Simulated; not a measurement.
LiCl, NaCl, KCl, RbCl: one prototype (CsCl type), with Li, Na, K, Rb on the same site. Each was relaxed with r2SCAN, and the gaps are read on those cells (d direct, i indirect). The cells were built from prototypes, so some may not be known phases; spin polarisation is off.

```csv
compound,a (Å),"gap, PBE (eV)","gap, r2SCAN (eV)","gap, HSE06 (eV)","mean ε∞, r2SCAN",G0W0@PBE gap (eV)
LiCl,3.271,4.42 i (M → Γ),5.25 i (M → Γ),5.68 i (M → Γ),2.9,"6.65 (259 empty bands, 220 eV, 4×4×4)"
KCl,3.771,5.03 i (M → Γ),5.80 i (M → Γ),6.37 i (M → Γ),2.5,"7.70 (397 empty bands, 220 eV, 4×4×4)"
RbCl,3.932,4.98 i (M → Γ),5.76 i (M → Γ),6.32 i (M → Γ),2.5,"7.59 (450 empty bands, 220 eV, 4×4×4)"
```
G0W0 gaps are PBE's gap plus the shift on the mesh. G0W0 values are finite-basis, finite-mesh values.

Question: Fill in the row for NaCl.

Answer:

| compound | a (Å) | gap, PBE (eV) | gap, r2SCAN (eV) | gap, HSE06 (eV) | mean ε∞, r2SCAN | G0W0@PBE gap (eV) |
| --- | --- | --- | --- | --- | --- | --- |
| NaCl | 3.460 | 4.10 i (M → Γ) | 4.92 i (M → Γ) | 5.43 i (M → Γ) | 2.6 | 6.71 (306 empty bands, 220 eV, 4×4×4) |

Na is surrounded by 8 Cl at 3.00 Å; Cl is surrounded by 8 Na at 3.00 Å.

The meshes of the hybrids are coarse, so their gaps aren't converged to the digits shown.

Cost: 32 timed runs behind this (inputs of 2 atoms) needed 0.94 s to 3.1 min of wall time each (median 13 s), on 2 to 4 threads of AMD EPYC 7R43 (Zen 3) or Intel Xeon at 2.5 GHz (Skylake/Cascade Lake), where recorded. Some hosts were shared, and the program was a development build.
